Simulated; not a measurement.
Structure: a 4-atom cell of SnGeTe2 built on rhombohedral GeTe (relaxed group Pm), at its r2SCAN minimum. Space group Pm (No. 6), monoclinic; conventional cell a = 4.556 Å, b = 4.327 Å, c = 6.303 Å, β = 93.2°, 31.02 Å³ an atom. Around Sn lie 6 Te at 3.03–3.28 Å; around Te lie 2 Ge at 2.84 Å and 2 Sn at 3.04–3.28 Å; around Ge lie 3 Te at 2.82–2.84 Å; around Te lie 1 Ge at 2.82 Å and 4 Sn at 3.03–3.27 Å.

```cif
data_structure
_symmetry_space_group_name_H-M 'Pm'
_symmetry_Int_Tables_number 6
_cell_length_a 4.5559
_cell_length_b 4.3274
_cell_length_c 6.3034
_cell_angle_alpha 90.000
_cell_angle_beta 93.180
_cell_angle_gamma 90.000
_cell_volume 124.08
loop_
_atom_site_label
_atom_site_type_symbol
_atom_site_symmetry_multiplicity
_atom_site_Wyckoff_symbol
_atom_site_fract_x
_atom_site_fract_y
_atom_site_fract_z
_atom_site_occupancy
Sn1 Sn 1 a 0.00598 0.00000 0.99698 1
Te1 Te 1 a 0.06653 0.00000 0.48023 1
Ge1 Ge 1 b 0.47053 0.50000 0.51650 1
Te2 Te 1 b 0.54096 0.50000 0.96430 1
```

3 runs of the program on this cell differ in the functional (and in the settings that go with it). Levels are in eV from each run's valence top; v1 is the last filled band, c1 the first empty one.

Run A, mean stress -0.5 GPa (compression positive):
```
point     v4     v3     v2     v1    c1    c2
    Γ  -3.89  -2.29  -2.22  -2.19  2.04  3.03
    Z  -2.54  -2.38  -1.67  -0.91  1.07  1.31
    D  -2.36  -2.20  -0.85   0.00  0.33  0.75
    B  -3.32  -3.00  -2.19  -1.69  2.17  2.40
```

Run B, mean stress 0.0 GPa (compression positive):
```
point     v4     v3     v2     v1    c1    c2
    Γ  -3.70  -2.17  -2.13  -2.11  1.82  2.72
    Z  -2.42  -2.26  -1.60  -0.87  0.87  1.08
    D  -2.24  -2.08  -0.81   0.00  0.21  0.56
    B  -3.17  -2.85  -2.08  -1.62  1.90  2.11
```

Run C, mean stress +0.8 GPa (compression positive):
```
point     v4     v3     v2     v1    c1    c2
    Γ  -3.33  -1.88  -1.81  -1.79  1.78  2.66
    Z  -2.12  -1.95  -1.40  -0.73  0.86  1.11
    D  -1.92  -1.78  -0.66   0.00  0.14  0.63
    B  -2.83  -2.51  -1.84  -1.44  1.87  2.08
```

**Question.** Match the runs to PBE, r2SCAN, HSE06.

**Answer.** A is HSE06, B is r2SCAN, C is PBE. In order of the gap: PBE 0.14, r2SCAN 0.21, HSE06 0.33 eV. The stress vanishes for r2SCAN, which relaxed the cell.

Note: simulated data, non-magnetic, for a generated structure that need not be the stable one.

No spin-orbit coupling is included; it can move band edges with weight on the heavy atoms by tenths of an eV.

The stress of a hybrid is loosely converged in these runs.

The meshes of the hybrids are coarse, so their gaps aren't converged to the digits shown.

Wall times with 4 atoms in the input: PBE band structure, 16 s on 2 threads; r2SCAN single point, 24 s on 2 threads; PBE relaxation, 55 s on 2 threads; r2SCAN relaxation, 86 s on 2 threads; HSE06 single point, 96 s on one NVIDIA H100 GPU, with 2 threads. They ran on 2 threads of AMD EPYC 7R13 (Zen 3), plus one NVIDIA H100 GPU for one of the runs. This isn't a like-for-like benchmark. The hosts were shared, and the program was a development build.
